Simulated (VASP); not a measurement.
# SnS2 (R3m) in VASP: settings compared, part 2 of 2

VASP 6.6.1.

## (3) Single point, r2SCAN (hydrostatic strain +3.6%)

File POSCAR:

```
SnS2
1.0
    1.8543228096      1.0705937733      6.3012793273
   -1.8543228096      1.0705937733      6.3012793273
    0.0000000000     -2.1411875466      6.3012793273
Sn S
1 2
Direct
    0.0000022510      0.0000022510      0.0000022510
    0.4177580772      0.4177580772      0.4177580772
    0.2489063385      0.2489063385      0.2489063385
```

File INCAR.step1:

```
PREC     = Accurate       # precision mode
ENCUT    = 520            # plane-wave cutoff, eV
ISMEAR   = 0              # smearing method
SIGMA    = 0.01           # smearing width, eV
LREAL    = False          # projectors in reciprocal space
LASPH    = True           # aspherical terms in the spheres
NELM     = 100            # most SCF steps
NBANDS   = 20             # bands
GGA      = PE             # functional
ALGO     = Normal         # electronic algorithm
EDIFF    = 1E-4           # SCF threshold, eV
LWAVE    = True           # write WAVECAR
LCHARG   = False          # write CHGCAR
```

File INCAR.step2:

```
PREC     = Accurate       # precision mode
ENCUT    = 520            # plane-wave cutoff, eV
EDIFF    = 1E-7           # SCF threshold, eV
ISMEAR   = 0              # smearing method
SIGMA    = 0.01           # smearing width, eV
LREAL    = False          # projectors in reciprocal space
LASPH    = True           # aspherical terms in the spheres
NELM     = 100            # most SCF steps
ALGO     = Normal         # electronic algorithm
ISIF     = 2              # what is computed and relaxed
LWAVE    = False          # write WAVECAR
LCHARG   = False          # write CHGCAR
METAGGA  = R2SCAN         # meta-GGA
LMIXTAU  = True         
NBANDS   = 20             # bands
ISTART   = 1
```

File KPOINTS:

```
regular mesh
0
Gamma
  8 8 8
```

Potentials or basis: VASP PAW PBE potentials, release 64 (Sn_d, S).

Started as:

```bash
cat potpaw_PBE.64/Sn_d/POTCAR potpaw_PBE.64/S/POTCAR > POTCAR
cp INCAR.step1 INCAR
mpirun -np 1 vasp_std > vasp.out
cp INCAR.step2 INCAR
mpirun -np 1 vasp_std > vasp.out
```

OUTCAR:

```text
PREC = Accurate
   ENCUT = 520
   EDIFF = 1E-7
   ISMEAR = 0
   LREAL = False
   LASPH = True
   NELM = 100
   ISIF = 2
   METAGGA = R2SCAN
   ISTART = 1

 ion  position               nearest neighbor table
   1  0.000  0.000  0.000-   2 2.67   2 2.67   2 2.67   3 2.67   3 2.67   3 2.67
   2  0.418  0.418  0.418-   1 2.67   1 2.67   1 2.67
   3  0.249  0.249  0.249-   1 2.67   1 2.67   1 2.67

  LATTYP: Found a trigonal (rhomboedric) cell.
 ALAT       =     6.6551337530
 COS(alpha) =     0.8447301619

  Lattice vectors:

 A1 = (   1.8543228096,   1.0705937733,   6.3012793273)
 A2 = (  -1.8543228096,   1.0705937733,   6.3012793273)
 A3 = (   0.0000000000,  -2.1411875466,   6.3012793273)

Analysis of symmetry for initial positions (statically):
=====================================================================
 Subroutine PRICEL returns:
 Original cell was already a primitive cell.

 Routine SETGRP: Setting up the symmetry group for a
 trigonal (rhombohedral) supercell.

 Subroutine GETGRP returns: Found  6 space group operations
 (whereof  6 operations were pure point group operations)
 out of a pool of 12 trial point group operations.

The static configuration has the point symmetry C_3v.

Analysis of symmetry for dynamics (positions and initial velocities):
=====================================================================
 Subroutine PRICEL returns:
 Original cell was already a primitive cell.

 Routine SETGRP: Setting up the symmetry group for a
 trigonal (rhombohedral) supercell.

 Subroutine GETGRP returns: Found  6 space group operations
 (whereof  6 operations were pure point group operations)
 out of a pool of 12 trial point group operations.

The dynamic configuration has the point symmetry C_3v.
[... 109 lines left out ...]
   POTIM  = 0.5000    time-step for ionic-motion
   TEBEG  =    0.0;   TEEND  =   0.0 temperature during run
   PSTRESS=    0.0 pullay stress
   NELECT =      26.0000    total number of electrons
   NUPDOWN=      -1.0000    fix difference up-down
   EMIN   =  10.00;   EMAX   =-10.00  energy-range for DOS
   EFERMI =   0.00;   METHOD = LEGACY
   ISMEAR =     0;   SIGMA  =   0.01  broadening in eV -4-tet -1-fermi 0-gaus
   EFERMI_NEDOS =   21; number of points for ismear=-14 and -15
   IALGO  =     38    algorithm
   IMIX   =      4    mixing-type and parameters
     AMIX     =   0.40;   BMIX     =  1.00
     AMIX_MAG =   1.60;   BMIX_MAG =  1.00
  volume/ion in A,a.u.               =      25.02       168.84
  Fermi-wavevector in a.u.,A,eV,Ry     =   1.149748  2.172708 17.985815  1.321920
  Thomas-Fermi vector in A             =   2.286416
   LORBIT       =      0    0 simple, 1 ext, 2 COOP (PROOUT), +10 PAW based schemes
   METAGGA = R2SCAN    functional components
   LHFCALC =     F    Hartree Fock is set to
   AEXX    =    0.0000 exact exchange contribution
   IVDW    =     0    specifies the selected vdW correction
   LEPSILON=     F    determine dielectric tensor
   LRPA    =     F    only Hartree local field effects (RPA)
 non-spin polarized calculation
 Gauss-broadening in eV      SIGMA  =   0.01
  energy-cutoff  :      520.00
  volume of cell :       75.06
 maximum number of plane-waves:      2044
 NGX is ok and might be reduce to    50
   NGX = 25   NGY = 25   NGZ = 25

 number of electron      26.0000005 magnetization

 Free energy of the ion-electron system (eV)
  ---------------------------------------------------
  ext. energy  EPLUGINS =         0.00000000
  ---------------------------------------------------
  free energy    TOTEN  =       -41.19618905 eV

  energy without entropy =      -41.19618905  energy(sigma->0) =      -41.19618905

 E-fermi :   4.0502     XC(G=0):  -9.7454

 val. band max:        3.9395239735   @ k =  -0.2500   0.1250   0.0000
 cond. band min:       4.4335060782   @ k =   0.0000   0.0000   0.0000
 fundamental gap:      0.4939821047
 Fermi energy:         4.0501837991

 k-point     1 :       0.0000    0.0000    0.0000
  band No.  band energies     occupation
      1     -18.3389      2.00000
      2     -18.3389      2.00000
      3     -18.2476      2.00000
      4     -18.2476      2.00000
      5     -18.2451      2.00000
      6     -10.3406      2.00000
[... 541 lines left out ...]
     19      12.9661      0.00000
     20      13.4193      0.00000

 [... further k-points ...]
[... 5 lines left out ...]
  --------------------------------------------------------------------------------------
  -------------------------------------------------------------------------------------
  Total       -2.6107495     -2.6107495     -0.3030804      0.0000000     -0.0000000     -0.0000000
  in kB      -55.7295778    -55.7295778     -6.4696139      0.0000000     -0.0000000     -0.0000000
  external PRESSURE =     -39.3095898 kB  Pullay stress =       0.0000000 kB

 VOLUME and BASIS-vectors are now :
 -----------------------------------------------------------------------------
  energy-cutoff  :      520.00
  volume of cell :       75.06
      direct lattice vectors                 reciprocal lattice vectors
     1.854322810  1.070593773  6.301279327     0.269640214  0.155676850  0.052899311
    -1.854322810  1.070593773  6.301279327    -0.269640214  0.155676850  0.052899311
     0.000000000 -2.141187547  6.301279327     0.000000000 -0.311353701  0.052899311

 POSITION                                       TOTAL-FORCE (eV/Angst)
 -----------------------------------------------------------------------------------
      0.00000      0.00000      0.00004         0.000000      0.000000      0.000923
      0.00000      0.00000      7.89723         0.000000      0.000000     -0.041645
      0.00000      0.00000      4.70529         0.000000      0.000000      0.040722
 -----------------------------------------------------------------------------------
    total drift:                               -0.000000     -0.000000      0.000192

  FREE ENERGIE OF THE ION-ELECTRON SYSTEM (eV)
  ---------------------------------------------------
  free  energy   TOTEN  =       -41.1961890522 eV

  energy  without entropy=      -41.1961890522  energy(sigma->0) =      -41.19618905
```

OUTCAR.step1:

```text
PREC = Accurate
   ENCUT = 520
   ISMEAR = 0
   LREAL = False
   LASPH = True
[... 779 lines left out ...]
      0.00000      0.00000      0.00004         0.000000      0.000000     -0.000047
      0.00000      0.00000      7.89723         0.000000     -0.000000      0.163246
      0.00000      0.00000      4.70529         0.000000      0.000000     -0.163199
 -----------------------------------------------------------------------------------
    total drift:                               -0.000000     -0.000000     -0.000381

  FREE ENERGIE OF THE ION-ELECTRON SYSTEM (eV)
  ---------------------------------------------------
  free  energy   TOTEN  =       -12.3221593080 eV

  energy  without entropy=      -12.3221593080  energy(sigma->0) =      -12.32215931
```

OSZICAR.step1:

```text
N       E                     dE             d eps       ncg     rms          rms(c)
DAV:   1     0.210089749794E+03    0.21009E+03   -0.12291E+04  2680   0.149E+03
DAV:   2     0.124986377418E+02   -0.19759E+03   -0.18961E+03  2788   0.395E+02
DAV:   3    -0.119987903560E+02   -0.24497E+02   -0.23896E+02  3200   0.118E+02
DAV:   4    -0.129269615019E+02   -0.92817E+00   -0.92634E+00  3204   0.243E+01
DAV:   5    -0.129561954070E+02   -0.29234E-01   -0.29231E-01  3868   0.435E+00    0.759E+00
DAV:   6    -0.123445215571E+02    0.61167E+00   -0.14341E+00  3912   0.111E+01    0.557E+00
DAV:   7    -0.123233778829E+02    0.21144E-01   -0.26116E-01  3056   0.269E+00    0.220E+00
DAV:   8    -0.123219044033E+02    0.14735E-02   -0.24699E-02  3528   0.132E+00    0.564E-01
DAV:   9    -0.123221443128E+02   -0.23991E-03   -0.36135E-03  3152   0.428E-01    0.151E-01
DAV:  10    -0.123221593080E+02   -0.14995E-04   -0.45691E-04  3004   0.132E-01
   1 F= -.12322159E+02 E0= -.12322159E+02  d E =-.233921E-26
```

Wall time 33 min (1 thread of Intel Xeon Platinum 8375C at 2.90GHz (Ice Lake), shared host); peak memory 0.43 GiB.

What came out:

```
Free energy            : -41.1962 eV
Pressure               : -3.9 GPa
Largest force          : 0.042 eV/Å
Band gap on the k mesh : 0.49 eV, indirect (least direct gap 0.89 eV)
```

Forces on the atoms (eV/Å):
```
Sn   0.000  0.000  0.001
S    0.000  0.000 -0.042
S    0.000  0.000  0.041
```

Caveat: the PAW data sets were made with another functional, which shifts forces and pressure a little; spin-orbit coupling is left out, which moves the levels of the heavy elements. A k mesh can miss the band edges.
